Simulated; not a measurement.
# Na2CuP: the cost of one run

Method: DFT LDA, scalar-relativistic, plane waves, PAW.

### Step 1. The system as given

It takes space group Cmcm (No. 63, orthorhombic). Conventional cell: a = 8.670 Å, b = 6.980 Å, c = 5.300 Å, α = 90.00°, β = 90.00°, γ = 90.00°. Na (site symmetry m) has 4 P at 2.96 to 3.12 Å and 5 Na at 2.99 to 3.34 Å and 4 Cu at 3.20 to 3.28 Å as nearest neighbours. Around Cu (site symmetry 2/m) lie 2 P at 2.24 Å. Around P (site symmetry m2m) lie 2 Cu at 2.24 Å and 8 Na at 2.96 to 3.12 Å.

Structure file:

```
CELL_PARAMETERS angstrom
4.33500 -3.49000 0.00000
4.33500 3.49000 0.00000
0.00000 0.00000 5.30000
ATOMIC_POSITIONS crystal
Na 0.96850 0.68610 0.25000
Na 0.03150 0.31390 0.75000
Na 0.68610 0.96850 0.75000
Na 0.31390 0.03150 0.25000
Cu 0.50000 0.50000 0.00000
Cu 0.50000 0.50000 0.50000
P 0.75950 0.24050 0.25000
P 0.24050 0.75950 0.75000
```

The structure comes from the Crystallography Open Database.

(A quick probe on a coarse mesh, which set the mesh and smearing, is not shown.)

### Step 3. The relaxation

File input.yaml:

```yaml
crystal:
  lattice:
    - [4.335, -3.49, 0.0]
    - [4.335, 3.49, 0.0]
    - [0.0, 0.0, 5.3]
  atoms:
    - { symbol: Na, position: [0.9685, 0.6861, 0.25] }
    - { symbol: Na, position: [0.0315, 0.3139, 0.75] }
    - { symbol: Na, position: [0.6861, 0.9685, 0.75] }
    - { symbol: Na, position: [0.3139, 0.0315, 0.25] }
    - { symbol: Cu, position: [0.5, 0.5, 0.0] }
    - { symbol: Cu, position: [0.5, 0.5, 0.5] }
    - { symbol: P, position: [0.7595, 0.2405, 0.25] }
    - { symbol: P, position: [0.2405, 0.7595, 0.75] }
basis:
  ecutwfc: 420
kpoints:
  mp_grid: { grid: [8, 8, 8] }
hamiltonian:
  xc: lda
scf:
  occupations: { method: gaussian, width: 0.02 }
output:
  forces: true
  stress: true
  eigenvalues: true
  write_density: true
  write_potential: true
  elf: true
  volumetric_format: npy
relax:
  adjacent_minimum: "off"
  f_tol: 0.005
  max_steps: 80
  cell: { stress_tol: 0.05 }
```

The run is started by

```bash
$ dft run input.yaml --threads 2 --pin off --max-ram 5120MiB --backend cpu --events-out ev --progress --plain --runs-dir out
```

What time and memory should one allow on 2 threads of Arm Neoverse V2, shared host?

About 2.8 min, with a peak of 0.83 GiB.
